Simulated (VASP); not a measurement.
Crystal: Ag2S.

```
S Ag
1.0
     0.00000    3.09666    3.09666
     3.09666    0.00000    3.09666
     3.09666    3.09666    0.00000
S Ag
1 2
Cartesian
  0.0000 0.0000 0.0000
  1.5483 1.5483 1.5483
  4.6450 4.6450 4.6450
```

The cell was built by a generator and needn't be a form met in nature.

Base run:

- Program: VASP 6.6.1
- Functional: PBE
- Potentials or basis: VASP PAW PBE potentials, release 64 (S, Ag)
- Cutoff: 520 eV
- k mesh: 6 × 6 × 6
- Occupations: fermi-dirac, width 0.02 eV
- Spin: no spin polarisation

Its results: band gap on the k mesh none (metal or under the smearing width); pressure 1.3 GPa.

The run is repeated on the same cell with these changes: k mesh from 6 × 6 × 6 to 3 × 3 × 3; further incar settings from ALGO = Fast; EDIFF = 1e-07; NBANDS = 21 to ALGO = Normal; EDIFF = 1e-06; NBANDS = 21. What comes out?

Band gap on the k mesh none (metal or under the smearing width); pressure 2.1 GPa.

Caveats: some runs use coarse meshes.

Run times: of two timed runs behind this (PBE single point; inputs of 3 atoms), the shorter needed 5.8 s of wall time and the longer 17 s, on one MPI rank of AMD EPYC 9R45 (Zen 5). Launch command: `mpirun -np 1 vasp_std > vasp.out`. The hosts were shared with other jobs.
